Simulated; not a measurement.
Input

```yaml
crystal:
  lattice:
    - [2.8775604122, 0.0, 0.0]
    - [-1.4387802061, 2.4920404179, 0.0]
    - [0.0, 0.0, 9.7031900707]
  atoms:
    - { symbol: As, position: [1.0, 1.0, 1.0] }
    - { symbol: As, position: [1.0, 0.0, 0.5] }
    - { symbol: As, position: [0.3333333333, 0.6666666667, 0.25] }
    - { symbol: As, position: [0.6666666667, 0.3333333333, 0.75] }
hamiltonian:
  xc: lda
  pseudopotentials:
    kind: paw
    paw:
      As: "pseudopotentials/As.paw"
basis:
  ecutwfc: 420
  fft_grid_basis: typed
kpoints:
  mp_grid: { grid: [14, 14, 4], shift: [0, 0, 0] }
magnetization:
  spin_polarized: false
scf:
  occupations: { method: fermi_dirac, width: 0.1 }
  lower_state_search: "off"
output:
  stress: true
```

Terminal output

```
Warning: the record states the generating functional pbe (its physics header spells it `PBE`), which answers neither for hamiltonian.xc's functional nor for the lda family's — results may be inconsistent (PPs are generated against a specific XC)
Engine: dft, aarch64-unknown-linux-gnu
Pseudopotentials: kind: paw
Pseudopotential: As, paw, valence charge 15, recommended cutoff 420 eV (normal) 
Functional definition: SPW92
  exchange = slater_x
  correlation = pw_c
Crystal: 4 atoms, lattice volume = 69.582 Å³
Basis set: ecut = 420 eV, 1365 PW (Γ)
Bands: 35, of which v1, the nominal top of the filled ones, is band 30 counted from 1 (29 counted from 0)
Symmetry: 24 space group operations
Space group: P63/mmc (ITA 194), of the structure as read, at distance tolerance 4.1e-5 Å
k-points: 72 of 784
Non-local potential: As, projectors of the file, l = 0: 2, l = 1: 2, l = 2: 3, l = 3: 1
PAW form: soft (Blöchl's): semilocal exchange-correlation on the pseudo side does not see the compensation charge
PAW frozen core: As, regenerated for the run's functional, and the local potential with it (the file was generated under x = pbe(κ = 0.804, μ = 0.2195149727645171), c = pbe(β = 0.06672455060314922))
PAW one-centre angular grid: As, 590 points (default); XC on 64 Gauss nodes
Initial density: superposition of atomic densities (neutral atoms: chi_scale 0, normalization atom), corrected by the library's trained network
Initial wavefunctions: pseudopotential atomic-orbital guess
Functional: x = slater, c = lda
SCF iter   1: F=—  HF=-19092.824994 eV  |F-HF|=—  |Δ(HF+E_count)|=         —  Δρ=5.76e-3  dr2=1.41e-2  ethr=1.77e-3  ⟨swp⟩=5.3  Hψ=9078  notcnv=0
SCF iter   2: F=—  HF=-19092.820009 eV  |F-HF|=—  |Δ(HF+E_count)|=   4.99e-3  Δρ=3.48e-3  dr2=5.95e-3  ethr=2.35e-5  ⟨swp⟩=1.0  Hψ=3097  notcnv=0
SCF iter   3: F=—  HF=-19092.817548 eV  |F-HF|=—  |Δ(HF+E_count)|=   2.46e-3  Δρ=5.08e-4  dr2=1.83e-4  ethr=9.92e-6  ⟨swp⟩=2.0  Hψ=3195  notcnv=0
SCF iter   4: F=—  HF=-19092.817427 eV  |F-HF|=—  |Δ(HF+E_count)|=   1.22e-4  Δρ=7.48e-5  dr2=2.97e-6  ethr=3.06e-7  ⟨swp⟩=2.0  Hψ=4635  notcnv=0
SCF iter   5: F=—  HF=-19092.817426 eV  |F-HF|=—  |Δ(HF+E_count)|=   3.37e-7  Δρ=5.99e-5  dr2=2.01e-6  ethr=4.95e-9  ⟨swp⟩=2.0  Hψ=4702  notcnv=0
SCF iter   6: F=-19092.817421 eV  HF=-19092.817421 eV  |F-HF|=4.19e-8  |Δ(HF+E_count)|=   5.50e-6  Δρ=1.10e-5  dr2=7.56e-8  ethr=1.67e-10  ⟨swp⟩=3.0  Hψ=11585  notcnv=0
SCF 1 converged in 6 iterations: F = -19092.817421 eV  dr2 = 7.56e-8
SCF converged after 6 iterations
Free energy (F): -19092.817421 eV
Harris-Foulkes:  -19092.817421 eV  (|F-HF|=4.19e-8)
Internal energy: -19092.756548 eV  (E = F + TS)
E sigma→0 (E₀):  -19092.786984 eV
Entropy (-TS):   -0.060873 eV (-15.218 meV/atom)
Fermi energy:    13.901043 eV
--- Per-component energies (eV) ---
  E_band       = -753.783777
  E_kinetic    = 416.892549
  E_local      = -5506.438558  (includes V_loc(G=0)·N_el)
  E_nonlocal   = -2663.012744
  E_hartree    = 3203.251637
  E_xc         = -319.952078
  E_vxc        = -323.232029  (∫ρ·V_xc dr)
  E_paw        = -7009.816873  (= ΣΔE_a)
  E_vpaw       = 915.497986  (= ΣTr[D̂ρ^β])
  E_aug_tail   = 0.000043  (compensation charges beyond the density's cutoff)
  E_ewald      = -7221.981444
  E_core_change = 8.300920  (= ΣΔE_core)
  E_smearing   = -0.060873  (= −TS)
  E_closure    = 0.000000  (closes the sum)
  Σ components = -19092.817421   (vs F -19092.817421, Δ=0.00e0)
--- Stress (GPa, compression-positive) ---
        3.743400       0.000000       0.000000
        0.000000       3.743400       0.000000
        0.000000       0.000000       4.685464
  P = ⅓ Tr σ = 4.0574 GPa (40.574 kbar)
```

Command:

```sh
dft run input.yaml --threads 2 --pin off --max-ram 5120MiB --backend cpu --events-out ev --progress --plain --runs-dir out
```

On 2 threads of Arm Neoverse N1 (shared host) this took about 7 s of wall time and 14 s of CPU time.
